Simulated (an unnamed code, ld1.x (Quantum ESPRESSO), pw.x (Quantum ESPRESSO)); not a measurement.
**Equation-of-state test of one ultrasoft potential (niobium (Nb))**

* Element: Nb
* Generator: ld1.x (Quantum ESPRESSO) 7.5
* Type: ultrasoft
* Functional: LDA (PW92)
* Relativity: scalar-relativistic
* Frozen core: [Kr]
* Valence charge: 5
* Reference configuration: 4d4 5s0 5p1
* Partial waves: 5s (bound, empty): rcut 2.55, rcutus 3.10 bohr; 5s channel at 0.4 Ry: rcut 2.55, rcutus 3.10 bohr; 5p (bound): rcut 3.05, rcutus 3.60 bohr; 5p channel at 4.25 Ry: rcut 3.05, rcutus 3.60 bohr; 4d (bound): rcut 1.20, rcutus 1.65 bohr; 4d channel at 5.05 Ry: rcut 1.20, rcutus 1.65 bohr; 4f channel at 0.3 Ry: rcut 2.95, rcutus 3.80 bohr
* Local potential: all-electron potential smoothed inside 1.75 bohr (lloc = -2)
* Core correction: none
* Augmentation charge: PSQ, inside the norm-conserving radii

Atomic tests: cutoffs needed: 35 Ry and 40 Ry (the cutoffs (Ry, on a coarse ladder) from which the occupation-weighted sum of valence levels, in a spherical-Bessel basis at the reference potential, stays within 10 and 1 mRy of its value at 400 Ry); ghost test: no extra level below or beside the all-electron valence levels (s, p, d, f tested) (spherical-Bessel basis up to 400 Ry, 20 bohr box); largest excitation error: +58 meV (all-electron minus pseudo) for 4d3 5s2 5p0, out of 7 test configurations.

Crystal test: fcc Nb in pw.x 7.5, no spin, 14³ k-points, Fermi–Dirac smearing 0.01 Ry, cutoffs 50/500 Ry. The reference is all-electron LAPW (unnamed code) with the same functional, mesh and smearing; V0 and B0 come from Birch–Murnaghan fits to the pressures at five volumes. Errors are pseudo minus all-electron; Δ is the rms difference of the E(V) curves that follow from these fits, minima aligned, over ±6 % about the mean V0. Mesh and smearing are coarse, so the numbers serve the comparison and aren't converged zero-temperature values; the lattice is a test structure that the element need not adopt.

| V (Å³/atom) | P all-electron (GPa) | P pseudo (GPa) |
| --- | --- | --- |
| 16.812 | 10.89 | 8.00 |
| 17.255 | 5.41 | 2.69 |
| 17.697 | 0.54 | -2.07 |
| 18.139 | -3.80 | -6.34 |
| 18.582 | -7.66 | -10.17 |

All-electron: a0 = 4.141 Å (V0 = 17.75 Å³/atom), B0 = 181.7 GPa.

Pseudopotential: mean pressure error (GPa): -2.65; a0 (Å): 4.121; a0 error (%): -0.47; B0 error (%): +2.9; Δ (meV/atom): 10.2. The largest radius (3.80 bohr) exceeds half the bond length (2.76 bohr), so the spheres overlap, which is one possible source of error among others.

Question: At the middle volume, how do free energy and pressure move when the wave cutoff is lowered (ecutrho held at 500 Ry)?

Answer:

```
cutoff (Ry)  shift of F (meV/atom)  shift of P (GPa)
         22                 +729.8            -21.26
         30                  +87.8             -4.93
         40                   +2.4             +0.09
```

The run at the middle volume (104 k-points, 26 iterations) took about 26 s on one core of a shared host (Neoverse-V2, 96 threads, 742 GiB, load 53).
